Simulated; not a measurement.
# MoTe2: a single-point run

Aim: a sound single-point run of MoTe2. The structure is shown as the input types it. The cell is built on a prototype (CdCl2 type) and needn't be the phase found in nature.

Method: density functional or hybrid calculation with the settings of its input, plane waves (as first typed).

3 further runs of the same task are left out: 3 that didn't finish.

## 1. The structure to begin with

It takes space group R-3m (No. 166, trigonal). Conventional cell: a = 3.502 Å, b = 3.502 Å, c = 21.206 Å, α = 90.00°, β = 90.00°, γ = 120.00°. Mo (site symmetry -3m) has 6 Te at 2.73 Å as nearest neighbours. Te (site symmetry 3m) has 3 Mo at 2.73 Å as nearest neighbours.

As a file:

```cif
data_structure
_symmetry_space_group_name_H-M 'P 1'
_symmetry_Int_Tables_number 1
_cell_length_a 7.3522
_cell_length_b 7.3522
_cell_length_c 7.3522
_cell_angle_alpha 27.555
_cell_angle_beta 27.555
_cell_angle_gamma 27.555
_cell_volume 75.07
loop_
_atom_site_label
_atom_site_type_symbol
_atom_site_fract_x
_atom_site_fract_y
_atom_site_fract_z
_atom_site_occupancy
Mo1 Mo 0.00000 0.00000 0.00000 1
Te1 Te 0.24656 0.24656 0.24656 1
Te2 Te 0.75344 0.75344 0.75344 1
```

## 2. The run

Input file input.yaml:

```yaml
crystal:
  lattice:
    - [1.7509539888, 1.0109137567, 7.0687660149]
    - [-1.7509539888, 1.0109137567, 7.0687660149]
    - [0.0, -2.0218275135, 7.0687660149]
  atoms:
    - { symbol: Mo, position: [0.0, 0.0, 0.0] }
    - { symbol: Te, position: [0.2465646676, 0.2465646676, 0.2465646676] }
    - { symbol: Te, position: [0.7534353324, 0.7534353324, 0.7534353324] }
kpoints:
  mp_grid: { grid: [6, 6, 6] }
hamiltonian:
  xc: pbe
scf:
  occupations: { method: fermi_dirac, width: 0.02 }
  n_extra_bands: 4
  convergence: { dr2_threshold: 1.0 }
  max_iter: 80
output:
  forces: true
  stress: true
  eigenvalues: true
```

Run with:

```
$ dft run input.yaml --threads 4 --pin off --max-ram 3686MiB --backend cpu --events-out ev --progress --plain --runs-dir out
```

**Question.** How will this run end, and is anything wrong with its input?

This run ends as converged, with warnings (force scf threshold loose, stress scf threshold loose). Its log warns: «scf.convergence.dr2_threshold = 1e0 eV is looser than this run's default, which is 1e-7 eV or tighter. The error in the forces grows as the threshold's square root ...»

The threshold asked is loose, but the program put off the close and ended at dr2 = 2.2e-7, so little accuracy was lost here.

The test: delete scf.convergence.dr2_threshold (the default then holds).

Of two timed runs behind this (inputs of 3 atoms), the shorter needed 1.2 s of wall time and the longer 1.5 s, on 4 threads (processor not recorded). For example: PBE single point, 1.5 s. The program was a development build.
